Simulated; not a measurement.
## Al2Ru: from a trial structure to a relaxed crystal

Theory: DFT r2SCAN, scalar-relativistic, plane waves, PAW.

The start puts Al2Ru on the cuprite structure type (Pn-3m, No. 224), with Ru in place of O, Al in place of Cu, at a guessed volume.

Input of the last, converged step (default PAW datasets):

```yaml
crystal:
  lattice:
    - [5.3255551844, 0.0, 0.0]
    - [0.0, 5.3255551844, 0.0]
    - [0.0, 0.0, 5.3255551844]
  atoms:
    - { symbol: Al, position: [0.25, 0.25, 0.25] }
    - { symbol: Al, position: [0.25, 0.75, 0.75] }
    - { symbol: Al, position: [0.75, 0.75, 0.25] }
    - { symbol: Al, position: [0.75, 0.25, 0.75] }
    - { symbol: Ru, position: [0.0, 0.0, 0.0] }
    - { symbol: Ru, position: [0.5, 0.5, 0.5] }
basis:
  ecutwfc: 500
kpoints:
  mp_grid: { grid: [8, 8, 8] }
hamiltonian:
  xc: r2scan
scf:
  occupations: { method: gaussian, width: 0.1 }
output:
  forces: true
  stress: true
  eigenvalues: true
relax:
  adjacent_minimum: "off"
  f_tol: 0.01
  max_steps: 80
  cell: { stress_tol: 0.05 }
```

Launched as:

```bash
dft run input.yaml --threads 1 --pin off --max-ram 3072MiB --backend cpu --events-out ev --progress --plain --runs-dir out
```

It took 43 s on 1 thread of Arm Neoverse V1 (shared host), peak memory 0.73 GiB.

The program printed at the end:

```
SCF converged after 5 iterations
Free energy (F): -13938.210883 eV
Harris-Foulkes:  -13938.210883 eV  (|F-HF|=5.46e-12)
Internal energy: -13938.201999 eV  (E = F + TS)
E sigma→0 (E₀):  -13938.206441 eV
Entropy (-TS):   -0.008884 eV (-1.481 meV/atom)
Fermi energy:    5.537179 eV
--- Per-component energies (eV) ---
  E_band       = -628.138342
  E_kinetic    = 1121.987844
  E_local      = -5562.007244  (includes V_loc(G=0)·N_el)
  E_nonlocal   = 736.282698
  E_hartree    = 2079.669741
  E_xc         = -507.641388
  E_vxc        = -648.844078  (∫ρ·V_xc dr)
  E_paw        = -8855.276950  (= ΣΔE_a)
  E_vpaw       = -478.537209  (= ΣTr[D̂ρ^β])
  E_aug_tail   = 0.000178  (compensation charges beyond the density's cutoff)
  E_vtau       = 43.640226  (kinetic-family band-sum trace: ∫τ·v_τ [+ j·A + Jᵃ·Aᵃ] dr)
  E_ewald      = -2950.354534
  E_core_change = -0.862343  (= ΣΔE_core)
  E_smearing   = -0.008884  (= −TS)
  E_closure    = 0.000000  (closes the sum)
  Σ components = -13938.210883   (vs F -13938.210883, Δ=0.00e0)
--- Forces (eV/Å), atoms counted from 1 ---
  atom   1  Al     0.00000000     0.00000000     0.00000000
  atom   2  Al     0.00000000     0.00000000     0.00000000
  atom   3  Al     0.00000000     0.00000000     0.00000000
  atom   4  Al     0.00000000     0.00000000     0.00000000
  atom   5  Ru     0.00000000     0.00000000     0.00000000
  atom   6  Ru     0.00000000     0.00000000     0.00000000
  max |Σ_I F_I| component: 1.04e-17 eV/Å
--- Stress (GPa, compression-positive) ---
       -0.007779       0.000000       0.000000
        0.000000      -0.007779       0.000000
        0.000000       0.000000      -0.007779
  P = ⅓ Tr σ = -0.0078 GPa (-0.078 kbar)
--- Relaxed structure (1 steps of the walk, 1 accepted, 1 SCFs on fresh bases) ---
  F+E_penalty+E_count = -13938.21088332 eV   max|allowed force component| = 5.782e-18 eV/Å   (the final SCF, on the basis selected at the relaxed cell)
  cell:  # Å, volume = 151.0409 Å³
    - [5.325555, 0.0, 0.0]
    - [0.0, 5.325555, 0.0]
    - [0.0, 0.0, 5.325555]
  atoms:
    - { symbol: Al, position: [0.25, 0.25, 0.25] }
    - { symbol: Al, position: [0.25, 0.75, 0.75] }
    - { symbol: Al, position: [0.75, 0.75, 0.25] }
    - { symbol: Al, position: [0.75, 0.25, 0.75] }
    - { symbol: Ru, position: [0.0, 0.0, 0.0] }
    - { symbol: Ru, position: [0.5, 0.5, 0.5] }
```

Absolute energies hang on the potentials; compare differences alone.

The result has space group Pn-3m (No. 224). Al is coordinated by 2 Ru at 2.31 Å; around Ru lie 4 Al at 2.31 Å.

Against the elements it lies at 0.81 eV/atom. Energies over the elements count from the elements' standard structures at the same level, with no empirical corrections.

For metals, differences of a few meV/atom aren't resolved.

A later test with randomly moved atoms lowered the energy by 1378 meV/atom on a coarse mesh, so it isn't stable against such moves and is likely a saddle point held by symmetry.